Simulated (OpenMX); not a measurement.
# HfGe (P4/mmm) in OpenMX: a series of runs

The runs below take HfGe through band structure, with PBE.

All numbers are computed with OpenMX 3.8.5; they aren't measurements. Logs are shortened: lines on timing, memory, paths and dates and some standing lists are left out, and cuts for length are marked.

## Step 1: The crystal as given

It takes space group P4/mmm (No. 123, tetragonal). The conventional cell has a = 3.668 Å, b = 3.668 Å, c = 3.596 Å, α = 90.00°, β = 90.00°, γ = 90.00°. Hf (site symmetry 4/mmm) is surrounded by 8 Ge at 3.16 Å and 2 Hf at 3.60 Å. Ge (site symmetry 4/mmm) has 8 Hf at 3.16 Å and 2 Ge at 3.60 Å as nearest neighbours.

The cell was built by a generator and needn't be a form met in nature.

## Step 2: Band structure, PBE

Input file HfGe.dat:

```
System.CurrrentDirectory             ./
System.Name                          HfGe
DATA.PATH                            ./DFT_DATA13
level.of.stdout                      1
level.of.fileout                     0
Species.Number                       2
<Definition.of.Atomic.Species
  Hf  Hf7.0-s3p2d2f1         Hf_PBE13
  Ge  Ge7.0-s3p2d2           Ge_PBE13
Definition.of.Atomic.Species>

Atoms.Number                         2
Atoms.SpeciesAndCoordinates.Unit     FRAC
<Atoms.SpeciesAndCoordinates
    1  Hf    0.0000000000    0.0000000000    0.0000000000   6.000  6.000
    2  Ge    0.5000000000    0.5000000000    0.5000000000   2.000  2.000
Atoms.SpeciesAndCoordinates>

Atoms.UnitVectors.Unit               Ang
<Atoms.UnitVectors
     3.6676846962    0.0000000000    0.0000000000
     0.0000000000    3.6676846962    0.0000000000
     0.0000000000    0.0000000000    3.5957693100
Atoms.UnitVectors>

scf.XcType                           GGA-PBE
scf.SpinPolarization                 off
scf.ElectronicTemperature            580.226
scf.energycutoff                     400.0
scf.maxIter                          100
scf.EigenvalueSolver                 band
scf.Kgrid                            5 5 5
scf.Mixing.Type                      rmm-diisk
scf.Init.Mixing.Weight               0.05
scf.Min.Mixing.Weight                0.001
scf.Max.Mixing.Weight                0.3
scf.Mixing.History                   25
scf.Mixing.StartPulay                8
scf.criterion                        1.0e-8
scf.stress.tensor                    on
MD.Type                              nomd
Band.dispersion                      on
Band.Nkpath                          9
<Band.kpath
   12   0.000000  0.000000  0.000000    0.000000  0.500000  0.000000  G X
   12   0.000000  0.500000  0.000000    0.500000  0.500000  0.000000  X M
   17   0.500000  0.500000  0.000000    0.000000  0.000000  0.000000  M G
   12   0.000000  0.000000  0.000000    0.000000  0.000000  0.500000  G Z
   12   0.000000  0.000000  0.500000    0.000000  0.500000  0.500000  Z R
   12   0.000000  0.500000  0.500000    0.500000  0.500000  0.500000  R A
   17   0.500000  0.500000  0.500000    0.000000  0.000000  0.500000  A Z
   12   0.000000  0.500000  0.000000    0.000000  0.500000  0.500000  X R
   12   0.500000  0.500000  0.000000    0.500000  0.500000  0.500000  M A
Band.kpath>
```

Potentials or basis: OpenMX 2013 PBE set, Hf7.0-s3p2d2f1, Ge7.0-s3p2d2, grid cutoff 400 Ry.

On the command line:

```console
$ openmx HfGe.dat -nt 1 > HfGe.std
```

HfGe.out:

```text
Required cutoff energy (Ryd) for 3D-grids = 400.0000
      Used cutoff energy (Ryd) for 3D-grids = 416.0477, 416.0477, 377.0657
  Num. of grids of a-, b-, and c-axes = 45, 45, 42

  Num.Grid1.    45
  Num.Grid2.    45
  Num.Grid3.    42

  Cell_Volume =    326.416658761655 (Bohr^3)
  GridVol     =      0.003837938375 (Bohr^3)
  Cell vectors (bohr) of the grid cell (gtv)
    gtv_a =  0.154020424185,  0.000000000000,  0.000000000000
    gtv_b =  0.000000000000,  0.154020424185,  0.000000000000
    gtv_c =  0.000000000000,  0.000000000000,  0.161786159858
    |gtv_a| =  0.154020424185
    |gtv_b| =  0.154020424185
    |gtv_c| =  0.161786159858

***********************************************************

***********************************************************
                  SCF history at MD= 1
***********************************************************

   SCF=   1  NormRD=  1.000000000000  Uele= -14.727488152390
   SCF=   2  NormRD=  0.754365260585  Uele= -14.784816600032
   SCF=   3  NormRD=  0.549336377027  Uele= -14.887419076080
   SCF=   4  NormRD=  0.291606938384  Uele= -15.045977870491
   SCF=   5  NormRD=  0.194341031990  Uele= -15.120686948207
   SCF=   6  NormRD=  0.134313703223  Uele= -15.149398192534
   SCF=   7  NormRD=  0.093027184458  Uele= -15.165757909706
   SCF=   8  NormRD=  0.064732207379  Uele= -15.175840907742
   SCF=   9  NormRD=  0.003041255369  Uele= -15.193840889110
   SCF=  10  NormRD=  0.000245357304  Uele= -15.192792147967
   SCF=  11  NormRD=  0.000117622946  Uele= -15.192804861736
   SCF=  12  NormRD=  0.000003985863  Uele= -15.192804029420
   SCF=  13  NormRD=  0.000001573050  Uele= -15.192801437661
   SCF=  14  NormRD=  0.000000584556  Uele= -15.192802225214
   SCF=  15  NormRD=  0.000000043697  Uele= -15.192802210447
   SCF=  16  NormRD=  0.000000008234  Uele= -15.192802229644
   SCF=  17  NormRD=  0.000000000366  Uele= -15.192802233952

***********************************************************
        Total energy (Hartree) at MD = 1
***********************************************************

  Uele.        -15.192802233952

  Ukin.         15.977413338736
  UH0.        -462.624005107833
  UH1.           0.009912449161
  Una.         -19.273259775473
  Unl.          -0.991764112889
  Uxc0.         -7.059174203611
  Uxc1.         -7.059174203611
  Ucore.       422.104606997094
  Uhub.          0.000000000000
  Ucs.           0.000000000000
  Uzs.           0.000000000000
  Uzo.           0.000000000000
  Uef.           0.000000000000
  UvdW           0.000000000000
  Utot.        -58.915444618426

  Note:
[... 19 lines left out ...]
  (see also PRB 72, 045121(2005) for the energy contributions)

  Chemical potential (Hartree)      -0.161898256857

***********************************************************
           Eigenvalues (Hartree) of SCF KS-eq.
***********************************************************

   Chemical Potential (Hatree) =  -0.16189825685671
   Number of States            =  16.00000000000006
   Eigenvalues
              Up-spin           Down-spin

   kloop=0
   k1=  -0.40000 k2=  -0.40000 k3=  -0.40000

    1   -2.48056095923257  -2.48056095923257
    2   -1.31800981551138  -1.31800981551138
    3   -1.31799426792390  -1.31799426792390
    4   -1.31779930490843  -1.31779930490843
    5   -0.41179149056575  -0.41179149056575
    6   -0.27477037739431  -0.27477037739431
    7   -0.27459861959158  -0.27459861959158
    8   -0.24727300304009  -0.24727300304009
    9   -0.11932503724843  -0.11932503724843
   10   -0.09192065969790  -0.09192065969790
   11   -0.09163100671644  -0.09163100671644
   12    0.00999003421728   0.00999003421728
   13    0.01322325830175   0.01322325830175
   14    0.04446202816426   0.04446202816426
   15    0.08621034859370   0.08621034859370
   [... 30 higher levels ...]

   kloop=1
   k1=  -0.40000 k2=  -0.40000 k3=  -0.20000

    1   -2.48060215920111  -2.48060215920111
    2   -1.31828481631980  -1.31828481631980
    3   -1.31826896559261  -1.31826896559261
    4   -1.31557020754828  -1.31557020754828
    5   -0.44087734499698  -0.44087734499698
    6   -0.27560132518732  -0.27560132518732
    7   -0.26221565035289  -0.26221565035289
    8   -0.18644574848891  -0.18644574848891
    9   -0.15858651292694  -0.15858651292694
   10   -0.10321315056347  -0.10321315056347
   11   -0.10232841517749  -0.10232841517749
   12   -0.02055108106872  -0.02055108106872
   13   -0.00291777805526  -0.00291777805526
   14    0.04862721299470   0.04862721299470
   15    0.13040981992967   0.13040981992967
   [... 30 higher levels ...]

   [... 60 further k-points ...]

   kloop=62
   k1=   0.00000 k2=  -0.00000 k3=   0.00000

    1   -2.48070161542521  -2.48070161542521
    2   -1.31575955772807  -1.31575955772807
    3   -1.31575952796220  -1.31575952796220
    4   -1.31475651182277  -1.31475651182277
    5   -0.53324331487785  -0.53324331487785
    6   -0.19919456540279  -0.19919456540279
    7   -0.19886965836795  -0.19886965836795
    8   -0.11519685750210  -0.11519685750210
    9   -0.11519682882561  -0.11519682882561
   10   -0.10281265118439  -0.10281265118439
   11   -0.07344140264315  -0.07344140264315
   12   -0.07012909449037  -0.07012909449037
   13   -0.06534319140042  -0.06534319140042
   14   -0.06534315172753  -0.06534315172753
   15    0.21210772123794   0.21210772123794
   [... 30 higher levels ...]

***********************************************************
                   Mulliken populations
***********************************************************

  Total spin moment (muB)   0.000000000

                    Up spin      Down spin     Sum           Diff
      1   Hf      5.860735206  5.860735206  11.721470411   0.000000000
      2   Ge      2.139264794  2.139264794   4.278529589   0.000000000

 Sum of MulP: up   =     8.00000 down          =     8.00000
              total=    16.00000 ideal(neutral)=    16.00000

  Decomposed Mulliken populations

    1   Hf          Up spin      Down spin     Sum           Diff
            multiple
  s           0    0.999586046  0.999586046   1.999172092   0.000000000
   sum over m      0.999586046  0.999586046   1.999172092   0.000000000
  s           1    0.358868904  0.358868904   0.717737808   0.000000000
   sum over m      0.358868904  0.358868904   0.717737808   0.000000000
  s           2   -0.008370157 -0.008370157  -0.016740313   0.000000000
   sum over m     -0.008370157 -0.008370157  -0.016740313   0.000000000
   sum over m+mul  1.350084794  1.350084794   2.700169587   0.000000000
  px          0    0.997096787  0.997096787   1.994193574   0.000000000
  py          0    0.997096792  0.997096792   1.994193583   0.000000000
  pz          0    0.996973428  0.996973428   1.993946856   0.000000000
   sum over m      2.991167007  2.991167007   5.982334013   0.000000000
  px          1    0.108398617  0.108398617   0.216797234   0.000000000
  py          1    0.108399185  0.108399185   0.216798370   0.000000000
  pz          1    0.110082396  0.110082396   0.220164792   0.000000000
   sum over m      0.326880198  0.326880198   0.653760396   0.000000000
   sum over m+mul  3.318047205  3.318047205   6.636094409   0.000000000
  d3z^2-r^2   0    0.287389152  0.287389152   0.574778304   0.000000000
  dx^2-y^2    0    0.268125462  0.268125462   0.536250925   0.000000000
  dxy         0    0.216620620  0.216620620   0.433241239   0.000000000
  dxz         0    0.203750123  0.203750123   0.407500247   0.000000000
  dyz         0    0.203751162  0.203751162   0.407502324   0.000000000
   sum over m      1.179636519  1.179636519   2.359273039   0.000000000
  d3z^2-r^2   1   -0.012035176 -0.012035176  -0.024070352   0.000000000
  dx^2-y^2    1   -0.012020414 -0.012020414  -0.024040828   0.000000000
  dxy         1   -0.013980804 -0.013980804  -0.027961608   0.000000000
  dxz         1   -0.013974526 -0.013974526  -0.027949052   0.000000000
  dyz         1   -0.013974598 -0.013974598  -0.027949195   0.000000000
   sum over m     -0.065985517 -0.065985517  -0.131971035   0.000000000
   sum over m+mul  1.113651002  1.113651002   2.227302004   0.000000000
  f5z^2-3r^2  0    0.008667817  0.008667817   0.017335634   0.000000000
  f5xz^2-xr^2 0    0.011037733  0.011037733   0.022075467   0.000000000
  f5yz^2-yr^2 0    0.011037770  0.011037770   0.022075540   0.000000000
  fzx^2-zy^2  0    0.012034294  0.012034294   0.024068588   0.000000000
  fxyz        0    0.015838821  0.015838821   0.031677641   0.000000000
  fx^3-3*xy^2 0    0.010167876  0.010167876   0.020335752   0.000000000
  f3yx^2-y^3  0    0.010167894  0.010167894   0.020335789   0.000000000
   sum over m      0.078952205  0.078952205   0.157904411   0.000000000
   sum over m+mul  0.078952205  0.078952205   0.157904411   0.000000000

    2   Ge          Up spin      Down spin     Sum           Diff
            multiple
  s           0    0.838584590  0.838584590   1.677169181   0.000000000
   sum over m      0.838584590  0.838584590   1.677169181   0.000000000
  s           1    0.031840451  0.031840451   0.063680901   0.000000000
   sum over m      0.031840451  0.031840451   0.063680901   0.000000000
  s           2    0.001467539  0.001467539   0.002935079   0.000000000
   sum over m      0.001467539  0.001467539   0.002935079   0.000000000
   sum over m+mul  0.871892580  0.871892580   1.743785161   0.000000000
  px          0    0.374669980  0.374669980   0.749339960   0.000000000
  py          0    0.374670836  0.374670836   0.749341673   0.000000000
  pz          0    0.364669727  0.364669727   0.729339453   0.000000000
   sum over m      1.114010543  1.114010543   2.228021086   0.000000000
  px          1   -0.002905513 -0.002905513  -0.005811025   0.000000000
  py          1   -0.002905666 -0.002905666  -0.005811331   0.000000000
  pz          1   -0.003868463 -0.003868463  -0.007736927   0.000000000
   sum over m     -0.009679642 -0.009679642  -0.019359283   0.000000000
   sum over m+mul  1.104330901  1.104330901   2.208661802   0.000000000
  d3z^2-r^2   0    0.053537976  0.053537976   0.107075952   0.000000000
  dx^2-y^2    0    0.051747634  0.051747634   0.103495268   0.000000000
  dxy         0    0.023767230  0.023767230   0.047534459   0.000000000
  dxz         0    0.023131577  0.023131577   0.046263154   0.000000000
  dyz         0    0.023131746  0.023131746   0.046263491   0.000000000
   sum over m      0.175316163  0.175316163   0.350632325   0.000000000
  d3z^2-r^2   1   -0.003550932 -0.003550932  -0.007101863   0.000000000
  dx^2-y^2    1   -0.003417134 -0.003417134  -0.006834268   0.000000000
  dxy         1   -0.001753948 -0.001753948  -0.003507896   0.000000000
  dxz         1   -0.001776408 -0.001776408  -0.003552815   0.000000000
  dyz         1   -0.001776429 -0.001776429  -0.003552858   0.000000000
   sum over m     -0.012274850 -0.012274850  -0.024549700   0.000000000
   sum over m+mul  0.163041313  0.163041313   0.326082625   0.000000000

***********************************************************
       xyz-coordinates (Ang) and forces (Hartree/Bohr)
***********************************************************

<coordinates.forces
  2
    1    Hf     0.00000   0.00000   0.00000  -0.000000000058 -0.000000000000  0.000000000000
    2    Ge     1.83384   1.83384   1.79788   0.000000000059  0.000000000000 -0.000000000000
coordinates.forces>

***********************************************************
       Fractional coordinates of the final structure
***********************************************************

     1     Hf     0.00000000000000   0.00000000000000   0.00000000000000
     2     Ge     0.50000000000000   0.50000000000000   0.50000000000000
```

It took 4 min on 1 thread of Intel Xeon Platinum 8488C (Sapphire Rapids), shared host; peak memory 0.85 GiB.

Results:

| Quantity | Value |
| --- | --- |
| Free energy | -1603.2035 eV |
| Pressure | -17.0 GPa |
| Band gap along the path | none (metal or under the smearing width) |
| Mulliken charges | Hf +0.28; Ge -0.28 e |

Levels at the corners of the path, in eV from the Fermi level:
```csv
point,band 4,band 5,band 6,band 7,band 8,band 9,band 10,band 11,band 12,band 13
Γ,-31.37,-10.10,-1.01,-1.01,1.27,1.27,1.61,2.41,2.50,2.63
X,-31.36,-8.30,-5.37,-0.45,-0.37,-0.17,2.82,3.47,5.48,6.35
M,-31.35,-7.79,-2.60,-2.60,-1.75,1.39,1.39,2.61,3.30,3.74
Γ,-31.37,-10.10,-1.01,-1.01,1.27,1.27,1.61,2.41,2.50,2.63
Z,-31.38,-8.19,-5.32,-0.41,-0.41,-0.30,2.73,3.76,5.41,6.29
R,-31.38,-7.68,-2.60,-2.50,-1.64,1.19,1.25,2.43,3.07,3.81
A,-31.46,-6.14,-3.33,-3.31,-3.31,2.87,2.87,2.90,3.85,3.97
Z|X,-31.38,-8.19,-5.32,-0.41,-0.41,-0.30,2.73,3.76,5.41,6.29
R|M,-31.38,-7.68,-2.60,-2.50,-1.64,1.19,1.25,2.43,3.07,3.81
A,-31.46,-6.14,-3.33,-3.31,-3.31,2.87,2.87,2.90,3.85,3.97
```

Caveat: Mulliken charges move with the basis; spin-orbit coupling is left out, which moves the levels of the heavy elements; the basis of atomic orbitals isn't converged, which shifts pressures, moduli and gaps.

(Continued in part 2 of 2.)
